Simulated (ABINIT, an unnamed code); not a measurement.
# PtS: 3 runs at one level of theory

```
Pt S
1.0
     3.52876    0.00000    0.00000
    -1.76438    3.05600    0.00000
     0.00000    0.00000    3.44390
Pt S
1 1
Direct
  0.00000 0.00000 0.00000
  0.66667 0.33333 0.50000
```

The cell comes from a database or a generator and needn't be the stable form of this composition.

Alike in all runs: task single point; functional PBE; k mesh 9 × 9 × 8; occupations fermi-dirac, width 0.05 eV; no spin polarisation; no spin-orbit coupling. Pressure is positive in compression and, in plane waves, holds the error of the finite cutoff, which the unnamed code's Pulay term estimates and takes out.

```tsv
program and potentials	plane-wave cutoff (eV)	notes	pressure (GPa)
unnamed code, all-electron LAPW, scalar-relativistic	-	-	-11.66
unnamed code, unnamed-code PAW (earlier soft set)	420	12 valence electrons an atom on average; Pulay term of +0.04 GPa included	-11.69
ABINIT, JTH PAW PBE v2.0	544	8 valence electrons an atom on average	-11.81
```

The pressure spans -11.81 (ABINIT, JTH PAW PBE v2.0) to -11.66 GPa (unnamed code, all-electron LAPW, scalar-relativistic), with all-electron results at -11.66. The cell lies far from this level's equilibrium.

Differences between rows come from potentials, basis sets and numerical settings, since the functional is the same but for its coding. Runs on potential files found faulty are left out.

All three runs put the cell under strong tension, so at this level it would contract. The spread between them is small beside the pressure itself, so the tension belongs to the structure and not to a particular potential. Each Pt sits in a trigonal prism of six S atoms, with Pt–S contacts well beyond the usual bond length. Overlap between Pt 5d and S 3p orbitals is therefore weak, and shortening the contacts should strengthen the covalent bonding until closed-shell repulsion balances it.

The geometry is also unlike that of cooperite, the known form of PtS, where Pt is square planar and S tetrahedral. Formally divalent Pt is d8 and favours the square plane, which leaves one strongly antibonding d orbital empty. A prism offers no such clear separation, and its extra neighbours probably share the available bonding among longer, weaker contacts. The pressure supports contraction of this cell, but doesn't show how that would divide between the basal plane and the c axis.

Wall times with 2 atoms in the input: PBE single point in the unnamed code (2 runs), 2.7 to 30 s each. They ran on one thread of various Arm Neoverse and Intel Xeon processors. Each time covers all that its run computed. The hosts were shared, so the times are rough. The unnamed code was a development build.
